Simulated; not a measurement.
This is a single-point calculation with a PAW code on an ordered 4-atom cell of InGaN2 on the zincblende lattice (P1); the level of theory is r2SCAN. The cell was relaxed with r2SCAN and then strained (xy shear, engineering strain (angle) -0.71 %), with the atoms relaxed again with r2SCAN; k points keep the names of the unstrained zone.

Input (YAML):
```yaml
crystal:
  lattice:
    - [1.6737056652, 0.9623451776, 5.5235297027]
    - [-1.6805805883, 0.9742528938, 5.5235297027]
    - [0.0068749232, -1.9365980714, 5.5235297027]
  atoms:
    - { symbol: Ga, position: [0.9986251132, -0.0006840823, -0.001031714] }
    - { symbol: In, position: [0.5010510588, 0.497907648, 0.4994516551] }
    - { symbol: "N", position: [0.3674420941, 0.3693612655, 0.3684364661] }
    - { symbol: "N", position: [0.8828817338, 0.8834151688, 0.8831435928] }
kpoints:
  mp_grid: { grid: [8, 8, 8] }
  band_path:
    path:
      - [0.0, 0.0, 0.0]
      - [-0.5, -0.5, -0.5]
      - [-0.5, -0.1871544207, -0.8128455793]
      - [-0.1871544207, 0.1871544207, -0.5]
      - [0.0, 0.0, -0.5]
      - [0.0, 0.3435772104, -0.3435772104]
      - [-0.3435772104, 0.0, -0.6564227896]
      - [-0.5, 0.0, -0.5]
    npoints: 1
hamiltonian:
  xc: r2scan
scf:
  occupations: { method: fixed }
  n_extra_bands: 5
output:
  forces: true
  stress: true
  eigenvalues: true
```

Command: `dft run input.yaml --threads 4 --pin off --max-ram 3686MiB --backend cpu --events-out ev --progress --plain --runs-dir out`. It took 29 s on 4 threads of Arm Neoverse V1, on a shared host; peak host memory 0.77 GiB.

Abridged output:
```
Functional definition: r2SCAN
Crystal: 4 atoms, lattice volume = 53.820 Å³
Basis set: ecut = 500 eV, 1373 PW (Γ), FFT grids on a1−a3, −a1+a2, a1
Bands: 23, of which v1, the nominal top of the filled ones, is band 18 counted from 1 (17 counted from 0)
Symmetry: 1 space group operations
Space group: P1 (ITA 1)
k-points: 260 of 512 (time reversal used)
SCF iter   1: HF=-10172.796790 eV  Δρ=1.08e-2  dr2=3.22e-2
preconditioner: auto → none  [insulator: Δε(μ)=0.538 eV  ℏωp=30.4 eV]
SCF iter   2: HF=-10172.848580 eV  Δρ=4.79e-3  dr2=1.02e-2
SCF iter   3: HF=-10172.848295 eV  Δρ=3.33e-3  dr2=4.39e-3
SCF iter   4: HF=-10172.847851 eV  Δρ=1.25e-3  dr2=5.66e-4
SCF iter   5: HF=-10172.847804 eV  Δρ=2.39e-4  dr2=2.47e-5
SCF iter   6: HF=-10172.847805 eV  Δρ=6.47e-5  dr2=1.29e-6
SCF iter   7: HF=-10172.847805 eV  Δρ=3.84e-5  dr2=6.49e-7
SCF iter   8: HF=-10172.847805 eV  Δρ=7.40e-6  dr2=2.91e-8
SCF 1 converged in 8 iterations: F = -10172.847805 eV  dr2 = 2.91e-8
Free energy (F): -10172.847805 eV
Fermi energy:    9.498044 eV
--- Forces (eV/Å), atoms counted from 1 ---
  atom   1  Ga    -0.00030    -0.00009      0.00062
  atom   2  In      0.00044    -0.00001    -0.00044
  atom   3  N       0.00098      0.00016    -0.00017
  atom   4  N     -0.00113    -0.00007    -0.00004
--- Stress (GPa, compression-positive) ---
       -0.009492       0.599746      -0.208233
        0.599746      -0.001518      -0.000154
       -0.208233      -0.000158      -0.006972
  P = ⅓ Tr σ = -0.0060 GPa (-0.060 kbar)
--- Band table (eV; the first three rows and the last of 260) ---
  k-point 0: bands = […, 2.7889, 8.2614, 8.3010, 9.2078, 9.4648, 9.4980, 10.0103, 13.6030, 17.3041, 19.2066, …]
  k-point 1: bands = […, 3.0095, 7.2760, 8.1018, 8.1936, 9.1181, 9.2530, 11.2835, 14.3694, 17.0124, 18.5584, …]
  k-point 2: bands = […, 3.5665, 5.7211, 6.5834, 7.7114, 8.5677, 8.7172, 12.6717, 15.3239, 16.4604, 17.9133, …]
  k-point 259: bands = […, 5.3246, 5.7821, 8.4777, 8.5100, 9.1917, 9.2338, 12.3194, 12.9640, 16.8222, 19.0743, …]
```

The rows of the band table are 0: (0, 0, 0) = Γ, 1: (0, 0, 1/8), 2: (0, 0, 1/4), 259: (-1/2, -1/2, -1/2) = T.

bands.tsv, columns around the gap (it counts bands from 0):
```tsv
# k_distance	band_13	band_14	band_15	band_16	band_17	band_18	band_19	band_20	band_21
# fermi_ev = 9.498044
# [0, 0, 0] at k_distance = 0.000000
# [-0.5, -0.5, -0.5] at k_distance = 0.568765
# [-0.5, -0.1871544207, -0.8128455793] at k_distance = 1.737211
# [-0.1871544207, 0.1871544207, -0.5] at k_distance = 2.138884
# [0, 0, -0.5] at k_distance = 2.840046
# [0, 0.3435772104, -0.3435772104] at k_distance = 3.511580
# [-0.3435772104, 0, -0.6564227896] at k_distance = 3.896540
# [-0.5, 0, -0.5] at k_distance = 4.484366
# levels_relative_to = fermi_ev
0.000	-1.237	-1.197	-0.290	-0.033	0.000	0.512	4.105	7.806	9.709
0.569	-3.716	-1.020	-0.988	-0.306	-0.264	2.821	3.466	7.324	9.576
1.737	-5.397	-3.788	-3.422	-2.229	-1.800	5.068	5.952	6.855	7.503
2.139	-5.393	-3.788	-3.428	-2.231	-1.800	5.077	5.950	6.839	7.478
2.840	-5.231	-3.253	-2.847	-2.248	-1.524	4.595	5.408	6.679	7.624
3.512	-5.326	-4.034	-3.297	-2.331	-1.808	5.142	6.322	6.610	7.456
3.897	-5.330	-4.047	-3.274	-2.320	-1.814	5.120	6.342	6.623	7.500
4.484	-5.615	-2.748	-2.701	-1.106	-0.892	3.203	4.048	6.503	8.213
```
In order the rows are Γ, T, H₂, H₀, L, S₀, S₂, F.

r2SCAN gives a direct gap of 0.51 eV at Γ. Edges are sought over the mesh and the listed points. The mean stress is close to zero (-0.01 GPa).

Spin-unpolarised throughout. Whether this structure exists isn't addressed.

Spin-orbit coupling is left out, which matters wherever the heavy atoms make up the band edges.
